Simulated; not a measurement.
**What DFT gives for K₂NaInF₆**

```xyz
10
Lattice="0.0000 4.2456 4.2456 4.2456 0.0000 4.2456 4.2456 4.2456 0.0000" Properties=species:S:1:pos:R:3 pbc="T T T"
K     2.1228    2.1228    2.1228
K     6.3684    6.3684    6.3684
In    0.0000    0.0000    0.0000
Na    4.2456    4.2456    4.2456
F     1.9445    4.2456    4.2456
F     4.2456    1.9445    4.2456
F     6.5467    4.2456    4.2456
F     4.2456    6.5467    4.2456
F     4.2456    4.2456    1.9445
F     4.2456    4.2456    6.5467
```

Level: PBE, no spin polarisation; 420 eV; 5×5×5 Γ-centred mesh; fermi-dirac occupations (width 0.109 eV); the program, fixed geometry.

Q: Where is the largest force?

A: The largest is on F9 (and as large on other atoms): 3.22 eV/Å, components (0.00, 0.00, 3.22). It makes 180° with the line to a nearest neighbour, In3 at 1.94 Å, pointing away from it.

Q: What is the character of the valence top and the conduction bottom?

A: Within 0.7 eV of the edges, the states project mainly on F p (93 %) below the gap and on K s (50 %), F s (17 %) and Na s (15 %) above it.

Q: Metal or insulator? Give the gap.

A: The gap is 5.83 eV, direct at the points sampled.

Q: Which element gives electrons and which takes them?

A: Bader charges in e: K +0.89, Na +0.89, In +2.14, F -0.80. In the mean In gives up most and F takes most.

Origin: a known structure type with other elements, at an estimated volume, so it need not be a known compound. Caveats: atoms or cell far from equilibrium.

The run behind this (10 atoms in its input) took 1.9 min of wall time on one thread (processor not recorded). The command was `dft run input.yaml --threads 1 --pin off --max-ram 2560MiB --backend cpu --events-out ev --progress --plain --runs-dir out`. The program was a development build.
